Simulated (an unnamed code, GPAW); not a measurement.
# Na2S with GLLB-SC from a Python script

These are simulated results from GPAW 26.7.0, not measurements. The cell was built from a prototype and was relaxed with r2SCAN in plane waves (unnamed code). Not every such cell is a known phase. All runs are without spin polarisation.

It is cubic, Fm-3m (No. 225); conventional cell a = 6.511 Å, 23.00 Å³ an atom. S is surrounded by 8 Na at 2.82 Å; Na is surrounded by 4 S at 2.82 Å.

GLLB-SC is a model potential. Its fundamental gap is the Kohn-Sham gap plus a derivative discontinuity, which the script evaluates at the band edges among the listed k points. Its total energy isn't variational and serves nothing here.

The script, run.py:

```python
import json
from ase import Atoms
from gpaw import GPAW, PW, FermiDirac

atoms = Atoms(['S', 'Na', 'Na'],
              cell=[[-0.0, 3.255432, 3.255432], [3.255432, -0.0, 3.255432], [3.255432, 3.255432, -0.0]],
              scaled_positions=[[-0.0, 0.0, 0.0], [0.25, 0.25, 0.25], [0.75, 0.75, 0.75]],
              pbc=True)
calc = GPAW(mode=PW(400), xc='GLLBSC', kpts={'size': (4, 4, 4), 'gamma': True},
            occupations=FermiDirac(0.02), maxiter=100, legacy_gpaw=True, txt='gpaw.txt')
atoms.calc = calc
res = {'energy': atoms.get_potential_energy(force_consistent=True)}
res['electrons'] = calc.get_number_of_electrons()
res['k'] = calc.get_ibz_k_points().tolist()
res['levels'] = [calc.get_eigenvalues(kpt=i).tolist() for i in range(len(res['k']))]
points = [[0.0, 0.0, 0.0], [0.5, 0.0, 0.5], [0.625, 0.25, 0.625], [0.375, 0.375, 0.75], [0.5, 0.5, 0.5], [0.5, 0.25, 0.75]]
bands = calc.fixed_density(kpts=points, symmetry='off', nbands=round(res['electrons']) // 2 + 6, convergence={'bands': -2}, txt='bands.txt')
res['points'] = [bands.get_eigenvalues(kpt=i).tolist() for i in range(len(points))]
homo, lumo = bands.get_homo_lumo()
potential = calc.hamiltonian.xc.response.calculate_discontinuity_potential(homo, lumo)
res['discontinuity'] = bands.hamiltonian.xc.response.calculate_discontinuity(potential)
json.dump(res, open('results.json', 'w'))
print('free energy (eV):', round(res['energy'], 5))
```

Command: `python run.py`.

The log gpaw.txt, trimmed of paths, versions and times, then the last line on the terminal. An iter line gives the energy in eV and the logarithms of the changes of orbitals (plane waves alone) and density (c: converged):

```
___ ___ ___ _ _ _
 |   |   |_  | | | |

 | | | | | . | | | |

 |__ |  _|___|_____|  26.7.0
 |___|_|

Input parameters:
  kpts: {gamma: True,
         size: (4, 4, 4)}
  maxiter: 100
  mode: {ecut: 400.0,
         name: pw}
  occupations: {fixmagmom: False,
                name: fermi-dirac,
                width: 0.02}
  xc: GLLBSC

System changes: positions, numbers, cell, pbc, initial_charges, initial_magmoms

Initialize ...

species:
  S:
    name:    Sulfur
    Z:       16.0
    valence: 6
    core:    10
    charge:  0.0  # [|e|]
    compensation charges:
      type: gauss
      rc: 0.24  # [Å]
      lmax: 2
    cutoffs:
      filter: 1.77  # [Å]
      core: 1.66  # [Å]
    projectors
    | kind |    occ | energy [eV] | rcut [Å] |

    |------|--------|-------------|----------|

    |   3s |  2.000 |     -20.260 |    0.974 |

    |   3p |  4.000 |     -10.120 |    0.979 |

    |    s |        |       6.952 |    0.974 |

    |    p |        |      17.091 |    0.979 |

    |    d |        |       0.000 |    0.900 |

    Using partial waves for S as LCAO basis

  Na:
    name:    Sodium
    Z:       11.0
    valence: 7
    core:    4
    charge:  0.0  # [|e|]
    compensation charges:
      type: gauss
      rc: 0.37  # [Å]
      lmax: 2
    cutoffs:
      filter: 2.17  # [Å]
      core: 2.51  # [Å]
    projectors
    | kind |    occ | energy [eV] | rcut [Å] |

    |------|--------|-------------|----------|

    |   3s |  1.000 |      -3.912 |    1.201 |

    |   2p |  6.000 |     -30.109 |    1.217 |

    |   3p |  0.000 |      -2.230 |    1.217 |

    |    s |        |      23.299 |    1.201 |

    |    d |        |       0.000 |    1.238 |

    Using partial waves for Na as LCAO basis

Reference energy: -19654.361118  # eV

Spin-paired calculation

Convergence criteria:
 Maximum [total energy] change in last 3 cyles: 0.0005 eV / valence electron
 Maximum integral of absolute [dens]ity change: 0.0001 electrons / valence electron
 Maximum integral of absolute [eigenst]ate change: 4e-08 eV^2 / valence electron
 Maximum number of scf [iter]ations: 100
 (Square brackets indicate name in SCF output, whereas a 'c' in
 the SCF output indicates the quantity has converged.)

Symmetries present (total): 48

  ( 1  0  0)  ( 1  0  0)  ( 1  0  0)  ( 1  0  0)  ( 1  0 -1)  ( 1  0 -1)
  ( 1  0 -1)  ( 1 -1  0)  ( 0  1  0)  ( 0  0  1)  ( 1  0  0)  ( 1 -1  0)
  ( 1 -1  0)  ( 1  0 -1)  ( 0  0  1)  ( 0  1  0)  ( 1 -1  0)  ( 1  0  0)

  ( 1  0 -1)  ( 1  0 -1)  ( 1 -1  0)  ( 1 -1  0)  ( 1 -1  0)  ( 1 -1  0)
  ( 0  1 -1)  ( 0  0 -1)  ( 1  0  0)  ( 1  0 -1)  ( 0 -1  1)  ( 0 -1  0)
  ( 0  0 -1)  ( 0  1 -1)  ( 1  0 -1)  ( 1  0  0)  ( 0 -1  0)  ( 0 -1  1)

  ( 0  1  0)  ( 0  1  0)  ( 0  1  0)  ( 0  1  0)  ( 0  1 -1)  ( 0  1 -1)
  ( 1  0  0)  ( 0  1 -1)  ( 0  0  1)  (-1  1  0)  ( 1  0 -1)  ( 0  1  0)
  ( 0  0  1)  (-1  1  0)  ( 1  0  0)  ( 0  1 -1)  ( 0  0 -1)  (-1  1  0)

  ( 0  1 -1)  ( 0  1 -1)  ( 0  0  1)  ( 0  0  1)  ( 0  0  1)  ( 0  0  1)
  ( 0  0 -1)  (-1  1  0)  ( 1  0  0)  ( 0  1  0)  ( 0 -1  1)  (-1  0  1)
  ( 1  0 -1)  ( 0  1  0)  ( 0  1  0)  ( 1  0  0)  (-1  0  1)  ( 0 -1  1)

  ( 0  0 -1)  ( 0  0 -1)  ( 0  0 -1)  ( 0  0 -1)  ( 0 -1  1)  ( 0 -1  1)
[... 1 lines left out ...]
  ( 0  1 -1)  ( 1  0 -1)  (-1  0  0)  ( 0 -1  0)  ( 0 -1  0)  (-1  0  1)

  ( 0 -1  1)  ( 0 -1  1)  ( 0 -1  0)  ( 0 -1  0)  ( 0 -1  0)  ( 0 -1  0)
  ( 0 -1  0)  (-1  0  1)  ( 1 -1  0)  ( 0  0 -1)  ( 0 -1  1)  (-1  0  0)
  ( 1 -1  0)  ( 0  0  1)  ( 0 -1  1)  (-1  0  0)  ( 1 -1  0)  ( 0  0 -1)

  (-1  1  0)  (-1  1  0)  (-1  1  0)  (-1  1  0)  (-1  0  1)  (-1  0  1)
  ( 0  1  0)  ( 0  1 -1)  (-1  0  1)  (-1  0  0)  ( 0  0  1)  ( 0 -1  1)
  ( 0  1 -1)  ( 0  1  0)  (-1  0  0)  (-1  0  1)  ( 0 -1  1)  ( 0  0  1)

  (-1  0  1)  (-1  0  1)  (-1  0  0)  (-1  0  0)  (-1  0  0)  (-1  0  0)
  (-1  1  0)  (-1  0  0)  ( 0  0 -1)  ( 0 -1  0)  (-1  1  0)  (-1  0  1)
  (-1  0  0)  (-1  1  0)  ( 0 -1  0)  ( 0  0 -1)  (-1  0  1)  (-1  1  0)

64 k-points: 4 x 4 x 4 Monkhorst-Pack grid + [1/8,1/8,1/8]
8 k-points in the irreducible part of the Brillouin zone
       k-points in crystal coordinates                weights
   0:     0.00000000    0.00000000    0.00000000          1/64
   1:     0.25000000    0.25000000    0.00000000          6/64
   2:     0.25000000    0.25000000    0.25000000          8/64
   3:     0.50000000    0.25000000   -0.25000000          6/64
   4:     0.50000000    0.25000000    0.25000000         12/64
   5:     0.50000000    0.50000000    0.00000000          3/64
   6:     0.50000000    0.50000000    0.25000000         24/64
   7:     0.50000000    0.50000000    0.50000000          4/64

Wave functions: Plane wave expansion
  Cutoff energy: 400.000 eV
  Number of coefficients (min, max): 1224, 1283
  Pulay-stress correction: 0.000000 eV/Ang^3 (de/decut=0.000000)
  Using FFTW library
  ScaLapack parameters: grid=1x1, blocksize=None
  Wavefunction extrapolation:
    Improved wavefunction reuse through dual PAW basis

Occupation numbers: Fermi-Dirac:
  width: 0.0200  # eV

Eigensolver
   Davidson(niter=2)

Densities:
  Coarse grid: 24*24*24 grid
  Fine grid: 48*48*48 grid
  Total Charge: 0.000000

Density mixing:
  Method: separate
  Backend: msr1
  Linear mixing parameter: 0.05
  old densities: 10
  Width of damping distribution: 1.1
  Damping of long wavelength oscillations: 20

Hamiltonian:
  XC and Coulomb potentials evaluated on a 48*48*48 grid
  Using the GLLBSC Exchange-Correlation functional
  External potential:
    NoExternalPotential

XC parameters: GLLBSC functional being used consists of
  -----------------------------------------------------------------------
  | Weight | Module     | Description                                   |

  -----------------------------------------------------------------------
  |  1.000 | SCREENING  | GGA_X_PBE_SOL with 2 nearest neighbor stencil |

  |  1.000 | RESPONSE   | eps=0.0500 eV                                 |

  |  1.000 | XC         | GGA_C_PBE_SOL with 2 nearest neighbor stencil |

  -----------------------------------------------------------------------

Total number of cores used: 1

Number of atoms: 3
Number of atomic orbitals: 18
Number of bands in calculation: 16
Number of valence electrons: 20
Bands to converge: occupied

... initialized

Initializing position-dependent things.

Density initialized from atomic densities
Creating initial wave functions:
  16 bands from LCAO basis set
Positions:
   0 S      0.000000    0.000000    0.000000    ( 0.0000,  0.0000,  0.0000)
   1 Na     1.627716    1.627716    1.627716    ( 0.0000,  0.0000,  0.0000)
   2 Na     4.883148    4.883148    4.883148    ( 0.0000,  0.0000,  0.0000)

Unit cell:
           periodic     x           y           z      points  spacing
  1. axis:    yes   -0.000000    3.255432    3.255432    24     0.1566
  2. axis:    yes    3.255432   -0.000000    3.255432    24     0.1566
  3. axis:    yes    3.255432    3.255432   -0.000000    24     0.1566

  Lengths:   4.603876   4.603876   4.603876
  Angles:   60.000000  60.000000  60.000000

Effective grid spacing dv^(1/3) = 0.1709

iter:   1   -12.549964
iter:   2   -13.034224   -1.54  -1.15
iter:   3   -12.829812   -2.75  -1.10
iter:   4   -11.694844   -1.94  -1.14
iter:   5   -11.237358   -3.09  -1.47
iter:   6   -11.095329   -3.50  -1.52
iter:   7   -10.850855   -3.36  -1.45
iter:   8   -10.338399   -2.38  -1.58
iter:   9   -10.371590   -3.61  -2.69
iter:  10   -10.389252   -4.57  -2.84
iter:  11   -10.410936   -5.29  -3.17
iter:  12   -10.409938   -6.31  -3.63
iter:  13   -10.410091c  -7.00  -4.15c
iter:  14   -10.410122c  -8.36c -4.56c

Converged after 14 iterations.

Energy contributions relative to reference atoms: (reference = -19654.361118)

Kinetic:        +21.108731
Potential:      -18.324975
External:        +0.000000
XC:             -13.227627
Entropy (-ST):   -0.000000
Local:           +0.033750
SIC:             +0.000000
--------------------------
Free energy:    -10.410122
Extrapolated:   -10.410122

GLLBSC response reference energy: -1.67761 eV (from HOMO)

Showing only first 2 kpts
 Kpt  Band  Eigenvalues  Occupancy
  0     8     -1.67751    2.00000
  0     9     -1.67751    2.00000
  0    10      1.95244    0.00000
  0    11      6.84292    0.00000

  1     8     -1.89024    2.00000
  1     9     -1.89024    2.00000
  1    10      3.28287    0.00000
  1    11      6.04488    0.00000

Fermi level: -1.17998

Gap: 3.630 eV
Transition (v -> c):
  (s=0, k=0, n=9, [0.00, 0.00, 0.00]) -> (s=0, k=0, n=10, [0.00, 0.00, 0.00])
No difference between direct/indirect transitions

free energy (eV): -10.41012
```

The gap in the log is over the mesh alone; results.json adds the listed points. GLLB-SC gives a gap of 5.68 eV (3.630 eV Kohn-Sham over the listed points plus 2.053 eV discontinuity). On the same cell, plane-wave PBE (unnamed code, 8×8×8 k points and the special points) gives a gap of 2.53 eV and r2SCAN a gap of 3.09 eV; on shared hosts these took about 3.3 and 8.2 core-seconds on the 3-atom cell. Semilocal gaps usually lie below measured ones.
